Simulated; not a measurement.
This is a relaxation of cell and atoms with a PAW code on HfSTe as a Janus 2H monolayer; the level of theory is r2SCAN. The starting cell comes from a relaxation with PBE.

```yaml
crystal:
  lattice:
    - [3.7214466069, 0.0, 0.0]
    - [-1.8607233034, 3.2228673004, 0.0]
    - [0.0, 0.0, 31.4195470384]
  atoms:
    - { symbol: Hf, position: [0.3333333333, 0.6666666667, 0.292847293] }
    - { symbol: S, position: [0.6666666667, 0.3333333333, 0.3371178819] }
    - { symbol: Te, position: [0.6666666667, 0.3333333333, 0.2293724842] }
  periodic: [true, true, false]
kpoints:
  mp_grid: { grid: [12, 12, 1] }
hamiltonian:
  xc: r2scan
scf:
  occupations: { method: fermi_dirac, width: 0.02 }
relax:
  f_tol: 0.005
  cell: {}
output:
  write_density: true
  write_potential: true
  elf: true
  volumetric_format: npy
```

The trajectory has 5 recorded frames, each with fractional positions and then forces in eV/Å along x, y and z. Some frames, the last among them, repeat a geometry solved again on a basis re-selected at its cell; pressure is positive in compression.

Step 1: energy 0.0 meV/atom from step 1, largest force component 0.291 eV/Å; a = 3.721 Å, b = 3.721 Å, c = 31.420 Å, α = 90.00°, β = 90.00°, γ = 120.00°
```
Hf 0.3333 0.6667 0.2928     0.000   0.000  -0.185
S  0.6667 0.3333 0.3371     0.000   0.000  -0.106
Te 0.6667 0.3333 0.2294     0.000   0.000   0.291
```

Question: How does the relaxation go on, and where does it end?

Answer:
Step 2 (rejected): energy +4.2 meV/atom from step 1, largest force component 0.625 eV/Å; a = 3.728 Å, b = 3.728 Å, c = 31.420 Å, α = 90.00°, β = 90.00°, γ = 120.00°
```
Hf 0.3333 0.6667 0.2922     0.000   0.000   0.419
S  0.6667 0.3333 0.3360     0.000   0.000   0.205
Te 0.6667 0.3333 0.2312     0.000   0.000  -0.625
```

Step 3: energy -1.3 meV/atom from step 1, largest force component 0.014 eV/Å; a = 3.723 Å, b = 3.723 Å, c = 31.420 Å, α = 90.00°, β = 90.00°, γ = 120.00°
```
Hf 0.3333 0.6667 0.2926     0.000   0.000  -0.011
S  0.6667 0.3333 0.3368     0.000   0.000  -0.003
Te 0.6667 0.3333 0.2299     0.000   0.000   0.014
```

Step 4: energy -1.3 meV/atom from step 1, largest force component 0.000 eV/Å; a = 3.723 Å, b = 3.723 Å, c = 31.420 Å, α = 90.00°, β = 90.00°, γ = 120.00°
```
Hf 0.3333 0.6667 0.2926     0.000   0.000   0.001
S  0.6667 0.3333 0.3367     0.000   0.000   0.000
Te 0.6667 0.3333 0.2300     0.000   0.000   0.000
```

Step 5: energy -1.3 meV/atom from step 1, largest force component 0.000 eV/Å; a = 3.723 Å, b = 3.723 Å, c = 31.420 Å, α = 90.00°, β = 90.00°, γ = 120.00°
```
Hf 0.3333 0.6667 0.2926     0.000   0.000   0.000
S  0.6667 0.3333 0.3367     0.000   0.000   0.000
Te 0.6667 0.3333 0.2300     0.000   0.000   0.000
```

The walk took 4 steps, besides SCFs solved again on a fresh basis, and changed the area by +0.1 %. The last SCF, on a fresh basis, lies 1.3 meV an atom below the first. At the end: in-plane lattice: a = 3.723 Å, b = 3.723 Å, γ = 120.0°; thickness between the outer nuclei 3.36 Å. Hf is surrounded by 3 S at 2.56 Å and 3 Te at 2.91 Å; S is surrounded by 3 Hf at 2.56 Å; Te is surrounded by 3 Hf at 2.91 Å.

Command: `dft run input.yaml --threads 4 --pin off --max-ram 5529MiB --backend cpu --events-out ev --progress --plain --runs-dir out`.

Question: What wall time did it need on 4 threads of Arm Neoverse V1 (shared host), and what peak of host memory did it reach?

Answer: About 69 s, with a peak of 1.6 GiB.

The calculation is spin-unpolarised, and the structure need not be a phase that has been made.
